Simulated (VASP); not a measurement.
# Settings for Rb: equation of state

Rb, Cmcm (no. 63), 2 atoms in the cell. RevPBE; PAW potentials Rb_sv (PBE set). VASP 6.6.1.

Wanted: equilibrium volume within 0.2 %; bulk modulus within 1 %.

What the run is for: equation of state.

Caution: the series after EDIFF ran at its loose choice, so their scatter is partly unfinished convergence.

The series start from Plane-wave cutoff (eV): 290; Smearing width (eV): 0.03; k-point mesh: 8 × 8 × 5; Volumes: 5 from 0.92 to 1.08; Precision mode (PREC): Accurate; Electronic threshold (eV): 1e-6; Aspherical gradient terms in the spheres (LASPH): yes; Start of each volume: each volume from scratch. Each series keeps the choices made before it, and each single choice may use up half of a tolerance. Times cover all steps of a run.

## Plane-wave cutoff (eV)

| Plane-wave cutoff (eV) | Equilibrium volume (Å³/atom) | Bulk modulus (GPa) |
|---|---|---|
| 180 | 100.1 | 2.376 |
| 220 | 100.1 | 2.341 |
| 250 | 100 | 2.338 |
| 290 | 99.89 | 2.359 |
| 330 | 99.75 | 2.373 |
| 380 | 99.7 | 2.37 |
| 460 | 99.64 | 2.371 |
| 580 (reference) | 99.62 | 2.368 |

Chosen: 380, the loosest value from which every tighter one stays within half of the tolerance.

## Smearing width (eV)

| Smearing width (eV) | Equilibrium volume (Å³/atom) | Bulk modulus (GPa) |
|---|---|---|
| 0.15 | 99.72 | 2.361 |
| 0.1 | 99.77 | 2.362 |
| 0.07 | 99.75 | 2.365 |
| 0.05 | 99.72 | 2.368 |
| 0.03 | 99.7 | 2.37 |
| 0.02 (reference) | 99.7 | 2.369 |

Chosen: 0.15.

These runs use the 8 × 8 × 5 mesh, and narrower widths need denser meshes.

## k-point mesh

| k-point mesh | Equilibrium volume (Å³/atom) | Bulk modulus (GPa) |
|---|---|---|
| 3 × 3 × 2 | 98.62 | 2.405 |
| 4 × 4 × 2 | 99.95 | 2.34 |
| 5 × 5 × 3 | 98.53 | 2.424 |
| 6 × 6 × 3 | 100.1 | 2.347 |
| 7 × 7 × 4 | 99.41 | 2.371 |
| 8 × 8 × 5 | 99.72 | 2.361 |
| 10 × 10 × 5 (reference) | 99.59 | 2.365 |

Chosen: 10 × 10 × 5; the next looser run is off by more than half of the tolerance, so convergence isn't shown beyond this value.

## Volumes

| Volumes | Equilibrium volume (Å³/atom) | Bulk modulus (GPa) |
|---|---|---|
| 5 from 0.88 to 1.12 | 99.59 | 2.365 |
| 5 from 0.92 to 1.08 | 99.59 | 2.365 |
| 7 from 0.91 to 1.09 (reference) | 99.59 | 2.365 |

Chosen: 5 from 0.88 to 1.12.

## Precision mode (PREC)

| Precision mode (PREC) | Equilibrium volume (Å³/atom) | Bulk modulus (GPa) | Time (s) |
|---|---|---|---|
| SingleN | 99.72 | 2.382 | 32 |
| Normal | 99.59 | 2.365 | 37 |
| Accurate (reference) | 99.59 | 2.365 | 67 |

Chosen: Normal.

## Electronic threshold (eV)

| Electronic threshold (eV) | Equilibrium volume (Å³/atom) | Bulk modulus (GPa) | Time (s) |
|---|---|---|---|
| 0.001 | 99.6 | 2.37 | 30 |
| 0.0001 | 99.59 | 2.365 | 32 |
| 1e-5 | 99.59 | 2.365 | 36 |
| 1e-6 | 99.59 | 2.365 | 37 |
| 1e-7 (reference) | 99.59 | 2.365 | 44 |

Chosen: 0.001.

## Aspherical gradient terms in the spheres (LASPH)

| Aspherical gradient terms in the spheres (LASPH) | Equilibrium volume (Å³/atom) | Bulk modulus (GPa) | Time (s) |
|---|---|---|---|
| yes | 99.6 | 2.37 | 30 |
| no | 99.6 | 2.37 | 28 |

Chosen: yes; no other choice that stays within half of the tolerance saves 30 % of the time.

## Start of each volume

| Start of each volume | Equilibrium volume (Å³/atom) | Bulk modulus (GPa) | Time (s) |
|---|---|---|---|
| each volume from scratch | 99.6 | 2.37 | 30 |
| orbitals of the volume before (WAVECAR) | 99.61 | 2.367 | 24 |

Chosen: each volume from scratch.

## All choices together

| Input | Equilibrium volume (Å³/atom) | Bulk modulus (GPa) |
|---|---|---|
| the program's defaults (naive) | 99.08 | 2.177 |
| chosen settings | 99.6 | 2.37 |
| reference settings throughout | 99.55 | 2.37 |

The chosen settings stay within the tolerance of the reference run, but the reference itself isn't shown to be converged in: k-point mesh.

## The input

INCAR:
```
  GGA = RE
  ISMEAR = -1
  SIGMA = 0.15
  LWAVE = False
  LCHARG = False
  ISIF = 2
  NSW = 0
  PREC = Normal
  LASPH = True
  LREAL = False
  ALGO = Normal
  EDIFF = 0.001
  NELM = 120
  GGA_COMPAT = False
  ENCUT = 380
  KPAR = 8
```

KPOINTS:
```
Automatic mesh
0
Gamma
  10 10 5
  0 0 0
```

POSCAR.step1:
```
Rb
1.0
    2.4322936266     -4.2593029560      0.0000000000
    2.4322936266      4.2593029560      0.0000000000
    0.0000000000      0.0000000000      8.0955856737
Rb
2
Direct
    0.1602887400      0.8397112600      0.7500000000
    0.8397112600      0.1602887400      0.2500000000
```

POSCAR.step2:
```
Rb
1.0
    2.4863622058     -4.3539849700      0.0000000000
    2.4863622058      4.3539849700      0.0000000000
    0.0000000000      0.0000000000      8.2755461893
Rb
2
Direct
    0.1602887400      0.8397112600      0.7500000000
    0.8397112600      0.1602887400      0.2500000000
```

POSCAR.step3:
```
Rb
1.0
    2.5381762600     -4.4447189800      0.0000000000
    2.5381762600      4.4447189800      0.0000000000
    0.0000000000      0.0000000000      8.4480028000
Rb
2
Direct
    0.1602887400      0.8397112600      0.7500000000
    0.8397112600      0.1602887400      0.2500000000
```

POSCAR.step4:
```
Rb
1.0
    2.5879570603     -4.5318924641      0.0000000000
    2.5879570603      4.5318924641      0.0000000000
    0.0000000000      0.0000000000      8.6136919787
Rb
2
Direct
    0.1602887400      0.8397112600      0.7500000000
    0.8397112600      0.1602887400      0.2500000000
```

POSCAR.step5:
```
Rb
1.0
    2.6358930519     -4.6158354176      0.0000000000
    2.6358930519      4.6158354176      0.0000000000
    0.0000000000      0.0000000000      8.7732409423
Rb
2
Direct
    0.1602887400      0.8397112600      0.7500000000
    0.8397112600      0.1602887400      0.2500000000
```

Commands (each step's output is kept before the next begins):
```
cat potpaw_PBE.64/Rb_sv/POTCAR > POTCAR
cp POSCAR.step1 POSCAR
mpirun -np 8 vasp_std > vasp.out
cp POSCAR.step2 POSCAR
mpirun -np 8 vasp_std > vasp.out
cp POSCAR.step3 POSCAR
mpirun -np 8 vasp_std > vasp.out
cp POSCAR.step4 POSCAR
mpirun -np 8 vasp_std > vasp.out
cp POSCAR.step5 POSCAR
mpirun -np 8 vasp_std > vasp.out
```

Limits: Every volume keeps the cell's shape and the atoms' fractional positions, so the modulus is that of a clamped cell, stiffer than the relaxed one, above all in layered crystals.

The chosen input took VASP 6.6.1 30 s on 8 cores (Intel Xeon Platinum 8488C (Sapphire Rapids)), a shared host.

## An input that fails: cutoff far too low, on coarse grids (PREC = Low)

It runs to its end, but against the unchanged starting input it is off by 1.9 % in the equilibrium volume, 1543 % in the bulk modulus.

Changes against the starting input:
```
(all steps)
- PREC = Accurate
- NELM = 120
- ENCUT = 290
+ PREC = Low
+ NELM = 93
+ ENCUT = 130
```
